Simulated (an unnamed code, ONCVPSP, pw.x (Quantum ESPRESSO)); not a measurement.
## Equation-of-state test of one ONCV potential (Rh (Z = 45))

| Quantity | Value |
| --- | --- |
| Element | Rh |
| Generator | ONCVPSP 4.0.1.1 (patched build) |
| Type | optimised norm-conserving Vanderbilt (ONCV) |
| Functional | PBEsol |
| Relativity | scalar-relativistic |
| Frozen core | [Ar] 3d10 |
| Valence charge | 17 |
| Reference configuration | 4s2 4p6 4d8 5s0.75 5p0.25 |
| Partial waves | 4s+5s: rc 1.75 bohr, ncon 3, nbas 7, qcut 9 1/bohr, 2 projectors; 4p+5p: rc 1.75 bohr, ncon 3, nbas 8, qcut 8 1/bohr, 2 projectors; 4d: rc 2.00 bohr, ncon 4, nbas 9, qcut 8.9 1/bohr, 3 projectors, debl 1.4 Ha |
| Local potential | polynomial inside 1.10 bohr (lpopt 1, dvloc0 2 Ha) |
| Core correction | Teter function, fcfact 2.25, rcfact 1.6 |

Atomic tests: cutoffs needed: 24 Ha and 29 Ha (the cutoffs (Ha) at which the residual kinetic energy of the hardest occupied pseudo-wave falls to 1 and 0.1 mHa per electron); ghost test: no bound ghost flagged; no localised positive-energy state flagged; configuration tests: 1 of 4 tests not solved or not reliable.

Crystal test: fcc Rh in pw.x 7.5, no spin, 15³ k-points, Fermi–Dirac smearing 0.01 Ry, cutoffs 70/280 Ry. The lattice is a test structure that the element need not adopt, and mesh and smearing are coarse.

pw.x input:

```
&control
  calculation='scf', prefix='x', pseudo_dir='./', outdir='./tmp', tstress=.true., disk_io='none'
/
&system
  ibrav=0, nat=1, ntyp=1, ecutwfc=70, ecutrho=280, nbnd=17,
  occupations='smearing', smearing='fd', degauss=0.01
/
&electrons
  conv_thr=1e-09, mixing_beta=0.4, electron_maxstep=70
/
ATOMIC_SPECIES
Rh 1.0 Rh.UPF
CELL_PARAMETERS angstrom
  0.00000000 1.89397909 1.89397909
  1.89397909 0.00000000 1.89397909
  1.89397909 1.89397909 0.00000000
ATOMIC_POSITIONS crystal
Rh 0.0000 0.0000 0.0000
K_POINTS automatic
15 15 15 0 0 0
```

```bash
pw.x < Rh.scf.in > Rh.scf.out
```

How does the run end?

It converges; the pressure is -0.76 GPa against -1.10 GPa from all-electron LAPW. Atomic configuration tests: 1 of 4 tests not solved or not reliable. The log shows:

```
     charge density cutoff     =     280.0000  Ry
     scf convergence threshold =      1.0E-09
     Exchange-correlation= PBESOL
     number of k points=   120  Fermi-Dirac smearing, width (Ry)=  0.0100
     iteration #  1     ecut=    70.00 Ry     beta= 0.40
     total energy              =    -228.97133489 Ry
     estimated scf accuracy    <       0.15895892 Ry
     iteration #  2     ecut=    70.00 Ry     beta= 0.40
     total energy              =    -228.99926024 Ry
     estimated scf accuracy    <       0.00266122 Ry
     iteration #  3     ecut=    70.00 Ry     beta= 0.40
     total energy              =    -228.99910428 Ry
     estimated scf accuracy    <       0.00090391 Ry
     iteration #  4     ecut=    70.00 Ry     beta= 0.40
     total energy              =    -228.99916661 Ry
     estimated scf accuracy    <       0.00002497 Ry
     iteration #  5     ecut=    70.00 Ry     beta= 0.40
     total energy              =    -228.99916851 Ry
     estimated scf accuracy    <       0.00000157 Ry
     iteration #  6     ecut=    70.00 Ry     beta= 0.40
     total energy              =    -228.99916876 Ry
     estimated scf accuracy    <       0.00000002 Ry
     iteration #  7     ecut=    70.00 Ry     beta= 0.40
     total energy              =    -228.99916876 Ry
     estimated scf accuracy    <          1.3E-09 Ry
     iteration #  8     ecut=    70.00 Ry     beta= 0.40
     the Fermi energy is    22.7842 ev
!    total energy              =    -228.99916876 Ry
     estimated scf accuracy    <          7.6E-11 Ry
     smearing contrib. (-TS)   =      -0.00592112 Ry
     The total energy is F=E-TS. E is the sum of the following terms:
     one-electron contribution =     -49.98059307 Ry
     hartree contribution      =      37.78116716 Ry
     xc contribution           =     -31.68800103 Ry
     ewald contribution        =    -185.10582069 Ry
     convergence has been achieved in   8 iterations
          total   stress  (Ry/bohr**3)                   (kbar)     P=       -7.61
     Message from routine punch:
     Nothing written, as per user request (disk_io='none')
```

One of the runs behind this, made with ONCVPSP, took 7.5 s of wall time on one thread of Arm Neoverse N1. Launch command: `oncvpsp.x < Rh.dat > Rh.out`. The machine was shared with other jobs.
